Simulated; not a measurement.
Input

```yaml
crystal:
  lattice:
    - [3.6765276756, 0.0, 0.0]
    - [-1.8382638378, 3.1839663647, 0.0]
    - [0.0, 0.0, 12.0264715048]
  atoms:
    - { symbol: Pr, position: [1.0, 1.0, 1.0], spin: 2.493 }
    - { symbol: Pr, position: [1.0, 1.0, 0.5], spin: 2.493 }
    - { symbol: Pr, position: [0.3333333333, 0.6666666667, 0.75], spin: 2.507 }
    - { symbol: Pr, position: [0.6666666667, 0.3333333333, 0.25], spin: 2.507 }
hamiltonian:
  xc: revpbe
  pseudopotentials:
    kind: paw
    paw:
      Pr: "pseudopotentials/Pr.paw"
basis:
  ecutwfc: 420
  fft_grid_basis: typed
kpoints:
  mp_grid: { grid: [13, 13, 4], shift: [0, 0, 0] }
magnetization:
  spin_polarized: true
scf:
  occupations: { method: fermi_dirac, width: 0.05 }
```

Output

```
band count auto-derived: 59 (N_el = 52.0; filled up to band 26; 38 by the electrons, moments and atoms)
Engine: dft, x86_64-unknown-linux-gnu
Pseudopotentials: kind: paw
Pseudopotential: Pr, paw, valence charge 13, recommended cutoff 420 eV (normal) 
Functional definition: revPBE
  parameter kappa = 1.245
  parameter beta = 0.06672455060314922
  exchange = pbe_x(kappa = kappa, mu = beta*pi^2/3)
  correlation = pbe_c(beta = beta)
Crystal: 4 atoms, lattice volume = 140.781 Å³
Basis set: ecut = 420 eV, 2765 PW (Γ)
Bands: 59, of which v1, the nominal top of the filled ones, is band 26 counted from 1 (25 counted from 0)
Symmetry: 24 space group operations
Space group: P63/mmc (ITA 194), of the structure as read, at distance tolerance 5.2e-5 Å
Magnetic group: BNS 194.263 (UNI 1493), of the structure as read, at distance tolerance 5.2e-5 Å
k-points: 63 of 676
Non-local potential: Pr, projectors of the file, l = 0: 3, l = 1: 2, l = 2: 2, l = 3: 3
PAW form: soft (Blöchl's): semilocal exchange-correlation on the pseudo side does not see the compensation charge
PAW frozen core: Pr, regenerated for the run's functional, and the local potential with it (the file was generated under x = pbe(κ = 0.804, μ = 0.2195149727645171), c = pbe(β = 0.06672455060314922))
PAW one-centre angular grid: Pr, 590 points (default); XC on 64 Gauss nodes
Initial density: superposition of atomic densities (chi_scale 0.1, normalization cell)
Starting moments: Σ|m| = 10 μB on 4 of 4 sites
Initial wavefunctions: pseudopotential atomic-orbital guess
Functional: x = revpbe(κ = 1.245, μ = 0.2195149727645171), c = pbe(β = 0.06672455060314922)
iter 1 solved again at ethr=6.39e-4 eV; its pass at ethr=3.10e-3 eV (dr2=3.32e-1 eV) is discarded
SCF iter   1: F=—  HF=-27763.919088 eV  |F-HF|=—  |Δ(HF+E_count)|=         —  Δρ=3.40e-2 (↑3.02e-2 ↓3.40e-2)  dr2=3.38e-1  dr2_m=1.26e0  M=9.715 μB ∫|m|=9.715 μB  β_m=0.30  ethr=6.39e-4  ⟨swp⟩=1.1  Hψ=32868  notcnv=0
Mixer restart at iter 1: flushing history
spin=Collinear: Kerker preconditioning applied to the charge; magnetization (m = ρ↑ − ρ↓) channel mixes plain (no charge-response kernel on spin).
SCF iter   2: F=—  HF=-27764.545281 eV  |F-HF|=—  |Δ(HF+E_count)|=         —  Δρ=2.44e-2 (↑2.32e-2 ↓2.44e-2)  dr2=9.09e-2  dr2_m=7.13e-1  M=9.879 μB ∫|m|=9.879 μB  β_m=0.30  ethr=6.39e-4  ⟨swp⟩=2.0  Hψ=13435  notcnv=0
...
SCF iter   3: F=—  HF=-27766.188383 eV  |F-HF|=—  |Δ(HF+E_count)|=   4.54e-4  Δρ=1.06e-3 (↑1.06e-3 ↓2.62e-5)  dr2=2.70e-3  dr2_m=3.50e-4  M=10.743 μB ∫|m|=10.743 μB  ethr=1.92e-6  ⟨swp⟩=1.0  Hψ=46116  notcnv=0
SCF iter   4: F=—  HF=-27766.188355 eV  |F-HF|=—  |Δ(HF+E_count)|=   2.79e-5  Δρ=1.38e-4 (↑1.38e-4 ↓1.69e-5)  dr2=2.60e-5  dr2_m=5.99e-6  M=10.740 μB ∫|m|=10.740 μB  ethr=1.92e-6  ⟨swp⟩=1.0  Hψ=46118  notcnv=0
SCF iter   5: F=—  HF=-27766.188361 eV  |F-HF|=—  |Δ(HF+E_count)|=   5.81e-6  Δρ=4.12e-5 (↑4.12e-5 ↓5.04e-6)  dr2=3.09e-6  dr2_m=5.24e-7  M=10.743 μB ∫|m|=10.743 μB  ethr=9.72e-8  ⟨swp⟩=1.0  Hψ=46117  notcnv=0
SCF iter   6: F=—  HF=-27766.188375 eV  |F-HF|=—  |Δ(HF+E_count)|=   1.36e-5  Δρ=1.15e-5 (↑1.15e-5 ↓5.26e-6)  dr2=3.95e-7  dr2_m=4.15e-8  M=10.743 μB ∫|m|=10.743 μB  ethr=1.00e-8  ⟨swp⟩=1.0  Hψ=55821  notcnv=0
SCF iter   7: F=—  HF=-27766.188378 eV  |F-HF|=—  |Δ(HF+E_count)|=   3.88e-6  Δρ=1.98e-5 (↑1.98e-5 ↓4.06e-6)  dr2=1.56e-6  dr2_m=1.25e-7  M=10.743 μB ∫|m|=10.743 μB  ethr=1.08e-9  ⟨swp⟩=1.0  Hψ=56145  notcnv=0
SCF iter   8: F=—  HF=-27766.188450 eV  |F-HF|=—  |Δ(HF+E_count)|=   7.20e-5  Δρ=1.04e-3 (↑1.04e-3 ↓4.54e-5)  dr2=2.81e-3  dr2_m=3.44e-4  M=10.746 μB ∫|m|=10.746 μB  ethr=4.03e-9  ⟨swp⟩=1.1  Hψ=64600  notcnv=0
SCF iter   9: F=—  HF=-27766.286216 eV  |F-HF|=—  |Δ(HF+E_count)|=   9.78e-2  Δρ=5.68e-2 (↑5.68e-2 ↓1.18e-3)  dr2=7.67e0  dr2_m=1.02e0  M=10.648 μB ∫|m|=10.648 μB  ethr=1.92e-6  ⟨swp⟩=1.0  Hψ=67261  notcnv=0
SCF iter  10: F=—  HF=-27766.192755 eV  |F-HF|=—  |Δ(HF+E_count)|=   9.35e-2  Δρ=2.71e-3 (↑2.71e-3 ↓4.42e-4)  dr2=1.19e-2  dr2_m=2.34e-3  M=10.744 μB ∫|m|=10.744 μB  ethr=1.92e-6  ⟨swp⟩=1.0  Hψ=65222  notcnv=0
SCF iter  11: F=—  HF=-27766.306093 eV  |F-HF|=—  |Δ(HF+E_count)|=   1.13e-1  Δρ=5.98e-2 (↑5.98e-2 ↓1.19e-3)  dr2=8.41e0  dr2_m=1.13e0  M=10.598 μB ∫|m|=10.598 μB  ethr=1.92e-6  ⟨swp⟩=1.0  Hψ=67752  notcnv=0
SCF iter  12: F=—  HF=-27766.203355 eV  |F-HF|=—  |Δ(HF+E_count)|=   1.03e-1  Δρ=2.98e-3 (↑2.98e-3 ↓3.39e-4)  dr2=1.23e-2  dr2_m=2.74e-3  M=10.713 μB ∫|m|=10.713 μB  ethr=1.92e-6  ⟨swp⟩=1.0  Hψ=65872  notcnv=0
SCF iter  13: F=—  HF=-27766.204672 eV  |F-HF|=—  |Δ(HF+E_count)|=   1.32e-3  Δρ=9.71e-4 (↑9.71e-4 ↓6.99e-5)  dr2=2.43e-3  dr2_m=2.97e-4  M=10.749 μB ∫|m|=10.749 μB  ethr=1.92e-6  ⟨swp⟩=1.0  Hψ=56716  notcnv=0
SCF iter  14: F=—  HF=-27766.204658 eV  |F-HF|=—  |Δ(HF+E_count)|=   1.46e-5  Δρ=5.24e-5 (↑5.24e-5 ↓2.30e-5)  dr2=1.82e-5  dr2_m=7.98e-7  M=10.757 μB ∫|m|=10.757 μB  ethr=1.92e-6  ⟨swp⟩=1.0  Hψ=46153  notcnv=0
SCF iter  15: F=—  HF=-27766.214191 eV  |F-HF|=—  |Δ(HF+E_count)|=   9.53e-3  Δρ=1.82e-2 (↑1.82e-2 ↓3.12e-4)  dr2=7.85e-1  dr2_m=1.05e-1  M=10.775 μB ∫|m|=10.775 μB  ethr=4.54e-8  ⟨swp⟩=1.2  Hψ=77832  notcnv=0
SCF iter  16: F=—  HF=-27766.205493 eV  |F-HF|=—  |Δ(HF+E_count)|=   8.70e-3  Δρ=1.01e-3 (↑1.01e-3 ↓1.02e-4)  dr2=1.51e-3  dr2_m=3.32e-4  M=10.783 μB ∫|m|=10.783 μB  ethr=1.92e-6  ⟨swp⟩=1.0  Hψ=57963  notcnv=0
SCF iter  17: F=—  HF=-27766.234612 eV  |F-HF|=—  |Δ(HF+E_count)|=   2.91e-2  Δρ=3.18e-2 (↑3.18e-2 ↓6.38e-4)  dr2=2.25e0  dr2_m=3.21e-1  M=10.647 μB ∫|m|=10.647 μB  ethr=1.92e-6  ⟨swp⟩=1.0  Hψ=65097  notcnv=0
SCF iter  18: F=—  HF=-27766.209336 eV  |F-HF|=—  |Δ(HF+E_count)|=   2.53e-2  Δρ=3.35e-3 (↑3.35e-3 ↓4.44e-4)  dr2=2.38e-2  dr2_m=3.63e-3  M=10.690 μB ∫|m|=10.690 μB  ethr=1.92e-6  ⟨swp⟩=1.0  Hψ=64440  notcnv=0
SCF iter  19: F=—  HF=-27766.208383 eV  |F-HF|=—  |Δ(HF+E_count)|=   9.54e-4  Δρ=7.65e-4 (↑7.65e-4 ↓7.21e-5)  dr2=9.82e-4  dr2_m=1.81e-4  M=10.757 μB ∫|m|=10.757 μB  ethr=1.92e-6  ⟨swp⟩=1.0  Hψ=54307  notcnv=0
SCF iter  20: F=—  HF=-27766.211386 eV  |F-HF|=—  |Δ(HF+E_count)|=   3.00e-3  Δρ=6.09e-4 (↑6.09e-4 ↓1.03e-4)  dr2=4.40e-4  dr2_m=1.14e-4  M=10.734 μB ∫|m|=10.734 μB  ethr=1.92e-6  ⟨swp⟩=1.0  Hψ=59388  notcnv=0
SCF iter  21: F=—  HF=-27766.215061 eV  |F-HF|=—  |Δ(HF+E_count)|=   3.67e-3  Δρ=3.96e-3 (↑3.96e-3 ↓1.86e-4)  dr2=3.61e-2  dr2_m=4.97e-3  M=10.715 μB ∫|m|=10.715 μB  ethr=1.88e-6  ⟨swp⟩=1.0  Hψ=64049  notcnv=0
SCF iter  22: F=—  HF=-27766.214640 eV  |F-HF|=—  |Δ(HF+E_count)|=   4.20e-4  Δρ=1.38e-4 (↑1.38e-4 ↓4.00e-5)  dr2=7.27e-5  dr2_m=5.81e-6  M=10.738 μB ∫|m|=10.738 μB  ethr=1.92e-6  ⟨swp⟩=1.0  Hψ=46315  notcnv=0
SCF iter  23: F=—  HF=-27766.215986 eV  |F-HF|=—  |Δ(HF+E_count)|=   1.35e-3  Δρ=5.97e-4 (↑5.97e-4 ↓5.95e-5)  dr2=7.38e-4  dr2_m=1.15e-4  M=10.727 μB ∫|m|=10.727 μB  ethr=2.13e-7  ⟨swp⟩=1.0  Hψ=57604  notcnv=0
```

The calculation hadn't finished when its time ran out.

Open f shells have many self-consistent states, so the state found may not be the lowest.

The run behind this (4 atoms in its input) was stopped at its time limit after 47 min of wall time on 4 threads (processor not recorded). The program was a development build.
